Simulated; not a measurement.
**Al started on a Y site in rocksalt YN, 64 atoms, charge −1**

All numbers come from an electronic-structure code (PAW, plane waves, no spin–orbit coupling) at the single k point (¼, ¼, ¼) without its symmetry partners. The atoms were relaxed with PBEsol in a fixed cell; other functionals are single points on those atoms unless said otherwise. The valence top and gap of the host come from its small cell on a dense mesh, with the band extrema sought between the mesh points, lined up by the mean potential, PBEsol gap 0.07 eV, r²SCAN gap 0.54 eV. The charge correction uses an assumed dielectric constant of 20.

Relaxed structure:

```xyz
64
Lattice="9.7129 0.0000 0.0000 0.0000 9.7129 0.0000 0.0000 0.0000 9.7129" Properties=species:S:1:pos:R:3 pbc="T T T"
N     2.4480    9.7111    0.0003
N     2.4553    9.6961    4.8559
N     2.4553    4.8539    9.6981
N     2.6273    4.8806    4.8820
N     7.3004    9.7077    9.7103
N     7.2996    9.6835    4.8544
N     7.2993    4.8518    9.6860
N     7.4147    4.8539    4.8563
N     9.7128    2.4248    0.0128
N     0.0232    2.4255    4.8653
N     9.7106    7.2777    0.0158
N     0.0135    7.2717    4.8674
N     4.8584    2.4212    9.6941
N     4.8574    2.3081    4.8588
N     4.8573    7.2652    9.7045
N     4.8296    7.0923    4.8840
N     9.7122    0.0106    2.4271
N     9.7104    0.0132    7.2801
N     0.0222    4.8631    2.4274
N     0.0132    4.8648    7.2737
N     4.8580    9.6916    2.4235
N     4.8571    9.7017    7.2677
N     4.8567    4.8561    2.3115
N     4.8294    4.8815    7.0947
N     2.4283    2.4487    2.4509
N     2.4175    2.4432    7.2922
N     2.4172    7.2904    2.4454
N     2.4065    7.3017    7.3040
N     7.2591    2.4477    2.4504
N     7.2569    2.4480    7.2828
N     7.2567    7.2802    2.4506
N     7.2629    7.2888    7.2915
Y     9.7059    0.0101    0.0132
Y     9.7003    0.0153    4.8611
Y     9.7004    4.8580    0.0184
Y     0.0010    4.8557    4.8588
Y     4.8577    0.0175    0.0206
Y     4.8597    0.0038    4.8630
Y     4.8598    4.8599    0.0071
Y     2.4364    2.4351    0.0061
Y     2.4755    2.4420    4.8645
Y     2.4262    7.2923    0.0091
Y     2.4078    7.3089    4.8655
Y     7.2799    2.4406    0.0005
Y     7.2509    2.4694    4.8601
Y     7.2852    7.2834    0.0054
Y     7.2783    7.2444    4.8652
Y     2.4365    0.0028    2.4382
Y     2.4262    0.0060    7.2954
Y     2.4758    4.8614    2.4452
Y     2.4080    4.8625    7.3118
Y     7.2799    9.7103    2.4438
Y     7.2852    0.0023    7.2863
Y     7.2512    4.8570    2.4726
Y     7.2785    4.8621    7.2476
Y     0.0105    2.4378    2.4410
Y     0.0054    2.4316    7.2830
Y     0.0054    7.2799    2.4347
Y     0.0003    7.2887    7.2916
Y     4.8637    2.4676    2.4709
Y     4.8589    2.4428    7.2479
Y     4.8590    7.2447    2.4458
Y     4.8550    7.3087    7.3117
Al    4.5724    5.1432    5.1454
```

Chemical potentials μ are those of reference phases of the elements at zero temperature by the same functional (the usual solids, diamond for C, grey Sn, and the molecules H2, N2, O2, F2, Cl2, Br2 and S8).

| functional | E(defect) − E(host) − Σ nμ + q·E_VBM (eV) | monopole (eV) | alignment (eV) | formation energy at E_F = VBM (eV) | moment (μB) | wall time, shared host |
| --- | --- | --- | --- | --- | --- | --- |
| PBEsol | 3.77 | 0.11 | 0.10 | 3.98 | 0.4 | 19 s on NVIDIA GB300 (relaxation) |

Problem. Estimate the formation energy and moment that r²SCAN gives on these atoms.

Solution. 4.42 eV at E_F = VBM (4.20 eV before the monopole term 0.11 eV and the alignment 0.11 eV), moment 0.8 μB.

Problem. How does the monopole term follow by hand for this cubic cell?

Solution. q²·α·e²/(4πε₀)/(2εL) with the Madelung constant α = 2.837 and e²/4πε₀ = 14.40 eV·Å: 1 × 2.837 × 14.40 / (2 × 20 × 9.713) = 0.11 eV.

The charge may sit partly in a band of the host, at the cell's one k point and not at the band edge; then the formation energy is too high and the charge correction doesn't apply as it stands.

All elements are taken at their own reference at once; growth conditions shift these energies, within the limits that competing phases set.

One k point and a cell of this size can leave errors of several tenths of an eV in such numbers.
